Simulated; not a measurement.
HfSeO — Hf-177 nuclear quadrupole resonance

Cell: an entry of the Crystallography Open Database (COD), relaxed with PBE at fixed cell and then changed (all 4 O of one site replaced by Se, ions relaxed).

Space group P2_1/c (No. 14); a = 5.1180, b = 5.1857, c = 5.2841 Å, β = 99.35°.

| site | Wyckoff | site symmetry | x | y | z |
| --- | --- | --- | --- | --- | --- |
| Hf | 4e | 1 | 0.2537 | 0.1269 | 0.1521 |
| Se | 4e | 1 | 0.3344 | 0.8209 | 0.5339 |
| O | 4e | 1 | 0.0682 | 0.4046 | 0.2913 |

One atom of each set is listed.

Computed with an electronic-structure code: DFT, PBE, plane waves and PAW, scalar-relativistic, 420 eV cutoff, Γ-centred 4×4×4 k-points, Fermi–Dirac smearing 0.02 eV.

Hf-177: I = 7/2, Q = 3365 mb (year-2017 value). Static lattice, zero field.

(1) Predict the zero-field Hf-177 lines of each site.

(2) And for 179Hf (I = 9/2, Q = 3793 mb) on Hf?

Results:

(1) For I = 7/2 and η = 0 the lines are |C_Q|/14 times 1, 2 and 3; η shifts the lowest up most.

```
site  atoms  V_zz (10²¹ V/m²)  C_Q (MHz)     η  line frequencies (MHz)
  Hf      4              21.6       1754  0.84     229.3, 294.2, 347.6
```

(2) C_Q scales with Q to 1977 MHz, with lines at 182.2, 214.4, 265.6, 310.0, 396.6 MHz.

The substituted crystal keeps its parent's cell, where the PBE pressure is 88 GPa, so with PBE the cell would grow if it were relaxed. The run finds no gap above 0.1 eV (a metal, or nearly one), so the gradients can move by 10 % or more with the k-mesh. Without spin–orbit coupling the gradients at and beside Hf can be off by some per cent, at some sites by more.

The relaxation (10 steps) took 4 min of wall time (4 min of CPU time) and 0.75 GiB at its peak, on 1 thread of Intel Xeon Platinum 8375C CPU @ 2.90GHz (Ice Lake) (x86_64; 16 cores open to the job, memory cap 3.0 GiB, no GPU), a shared host with a load of 0.5 a core.
